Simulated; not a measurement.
# Polymorphs of GaBi2Sb3S

Method: DFT PBE, scalar-relativistic, plane waves, PAW. All cells share a 420 eV cutoff and Γ-centred k meshes spaced at most about 0.3 Å⁻¹ (about 0.25 or finer for metals, 2π included). No spin polarisation.

Energies over the elements count from the elements' standard structures at the same level, with no fitted energy shifts.

Temperature and zero-point effects are left out. Only the structures computed here compete, so a lower one can exist. The k mesh leaves some 4 meV/atom of noise in the energy of each metallic cell. No dispersion correction is applied, so the spacing and binding between layers, chains or molecules are poorly described (P4mm), and this can change margins and order among such cells. These runs have no spin–orbit coupling, which can matter for Bi and Sb. The reference form of S is held partly by dispersion forces, which this level lacks.

Invented guesses were relaxed alike, and ends that match in structure were merged. ΔE counts from the first row. Coordination counts S or Sb atoms around Bi and Ga (for each partner element, those within 1.25 times its shortest distance or 1.15 times the sum of covalent radii, where it is the nearest in units of that sum or under 1.3; a plus sign parts groups by distance over the sum of covalent radii; the shortest distance is added where it exceeds 1.18 times the sum of covalent radii; a slash parts the counts of unlike sites).

```tsv
#	reached from	type and space group	atoms	Å³/atom	coordination	ΔE (meV/atom)	gap on mesh (eV)
1	random cell	P4mm (No. 99)	7	30.9	Ga 4, Bi 5	0	0.00
2	K2PdBrCl3 type (Amm2)	Amm2 (No. 38)	7	32.1	Ga 3, Bi 6	11	0.00
3	random cell	P-62m (No. 189)	7	27.3	Ga 5, Bi 6	35	0.00
4	random cell	P3m1 (No. 156)	7	29.9	Ga 4+3, Bi 3 from 3.5 Å/5	60	0.00
5	random cell	P3m1 (No. 156)	7	32.8	Ga 3, Bi 4/5	70	0.00
6	random cell	R3m (No. 160)	7	28.9	Ga 1+6, Bi 3/3+3	73	0.00
```

The lowest: Space group P4mm (No. 99), tetragonal, a = 4.384 Å, c = 11.253 Å. Ga has 1 Bi at 2.98 Å and 4 Sb at 2.98 Å; around Sb on a site of symmetry 2mm lie 2 Ga at 2.98 Å and 4 Sb at 3.10 Å; Sb on a site of symmetry 4mm has 5 Bi at 3.13–3.14 Å; Bi on its first site has 1 Ga at 2.98 Å, 4 S at 3.10 Å and 1 Sb at 3.14 Å; around S lie 1 Bi at 2.68 Å and 4 Bi at 3.10 Å; 1 more site not described. Its energy over the elements is +0.11 eV/atom. A positive value: parting into the elements would lower its energy. An observed structure of this formula, if there is one, may be missing.

```cif
data_structure
_symmetry_space_group_name_H-M 'P4mm'
_symmetry_Int_Tables_number 99
_cell_length_a 4.3839
_cell_length_b 4.3839
_cell_length_c 11.2526
_cell_angle_alpha 90.000
_cell_angle_beta 90.000
_cell_angle_gamma 90.000
_cell_volume 216.26
loop_
_atom_site_label
_atom_site_type_symbol
_atom_site_symmetry_multiplicity
_atom_site_Wyckoff_symbol
_atom_site_fract_x
_atom_site_fract_y
_atom_site_fract_z
_atom_site_occupancy
Ga1 Ga 1 a 0.00000 0.00000 0.28821 1
Sb1 Sb 2 c 0.50000 0.00000 0.10854 1
Sb2 Sb 1 a 0.00000 0.00000 0.83214 1
Bi1 Bi 1 a 0.00000 0.00000 0.55314 1
Bi2 Bi 1 b 0.50000 0.50000 0.79190 1
S1 S 1 b 0.50000 0.50000 0.55411 1
```

The second: Space group Amm2 (No. 38), orthorhombic, a = 4.225 Å, b = 9.133 Å, c = 11.641 Å. Around Ga lie 1 S at 2.26 Å and 2 Sb at 2.62 Å; Sb on a site of symmetry mm2 has 2 Sb at 3.28 Å and 4 Bi at 3.30 Å; Bi is surrounded by 2 Sb at 3.09 Å, 2 S at 3.12 Å and 2 Sb at 3.30 Å; S is surrounded by 1 Ga at 2.26 Å, 4 Bi at 3.12 Å and 2 Sb at 3.35 Å; 1 more site not described. Counting S or Sb atoms around Bi and Ga, the first has Ga 4, Bi 5 and the second has Ga 3, Bi 6. Cells relaxed within their symmetry can be saddle points. Some structure types and database cells were kept out of the candidates from the start, so a known form may be missing.
